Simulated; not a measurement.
Li2S in the antifluorite structure, relaxed with r2SCAN in a plane-wave code. It is cubic, Fm-3m (No. 225); a = 5.691 Å in the conventional setting, 15.36 Å³ an atom. S has 8 Li at 2.46 Å; Li has 4 S at 2.46 Å.

The axes x, y and z are those of this cell:
```yaml
crystal:
  lattice:
    - [0.00000, 2.84529, 2.84529]
    - [2.84529, 0.00000, 2.84529]
    - [2.84529, 2.84529, 0.00000]
  atoms:
    - { symbol: S, position: [0.00000, 0.00000, 0.00000] }
    - { symbol: Li, position: [0.25000, 0.25000, 0.25000] }
    - { symbol: Li, position: [0.75000, 0.75000, 0.75000] }
```

Unstrained: With PBE the valence top lies at Γ and the conduction bottom at X, 3.389 eV higher; the smallest vertical gap, at Γ, is 4.286 eV. The r2SCAN gap is indirect, 3.874 eV (Γ to X), below the direct gap of 4.958 eV at Γ. With HSE06 the valence top lies at Γ and the conduction bottom at X, 4.335 eV higher; the smallest vertical gap, at Γ, is 5.342 eV. Meshes: PBE 8×8×8, r2SCAN 8×8×8, HSE06 6×6×6. Strains are changes of length per length. After each strain the atoms were relaxed again with r2SCAN within the symmetry that the strain leaves, so tilts or polar shifts that break it weren't tested; points keep the names that they have in the unstrained zone. Spin-unpolarised throughout; all numbers are computed.

**Question.** Estimate what isotropic +4.86 % on every length does to the gap.

**Answer.** PBE: the gap goes from 3.389 to 3.448 eV (+0.059 eV). r2SCAN: the gap goes from 3.874 to 3.926 eV (+0.052 eV). HSE06: the gap goes from 4.335 to 4.382 eV (+0.047 eV). The r2SCAN energy rises by 37.6 meV an atom.

**Question.** Estimate what epitaxial -2.78 % in the plane normal to [111], free normal strain +1.16 % does to the gap.

**Answer.** PBE: the gap goes from 3.389 to 3.292 eV (-0.097 eV); with r2SCAN the top three valence levels at Γ, degenerate before, become 2+1 from the top over 178 meV. r2SCAN: the gap goes from 3.874 to 3.776 eV (-0.098 eV). HSE06: the gap goes from 4.335 to 4.240 eV (-0.095 eV). The r2SCAN energy rises by 8.0 meV an atom.

**Question.** One strain changed the r2SCAN stress by xx +4.86, yy +4.86, zz +0.01 GPa (compression positive) and the gap by -0.235 eV (PBE), -0.236 eV (r2SCAN), -0.235 eV (HSE06). Which kind of strain was it, and roughly how large?

**Answer.** Epitaxial -4.31 % in the xy plane, free normal strain +2.04 %. The pattern of the stress gives the kind; the size needs the stiffness, so it is an estimate.

The meshes of the hybrids are coarse, so their gaps aren't converged to the digits shown.

The splittings at Γ are without spin-orbit coupling, which regroups them where it is of like size or larger.

Wall times with 3 atoms in the input: PBE single point (4 runs), 0.45 to 0.82 s each; r2SCAN single point (4 runs), 1.1 to 1.8 s each; HSE06 single point (4 runs), 15 to 42 s each. They ran on 2 to 4 threads of Arm Neoverse V1 (where recorded). Launch command of the longest: `dft run input.yaml --threads 2 --pin off --max-ram 2211MiB --backend cpu --events-out ev --progress --plain --runs-dir out`. This isn't a like-for-like benchmark. Some hosts were shared, so the times are rough. The program was a development build.
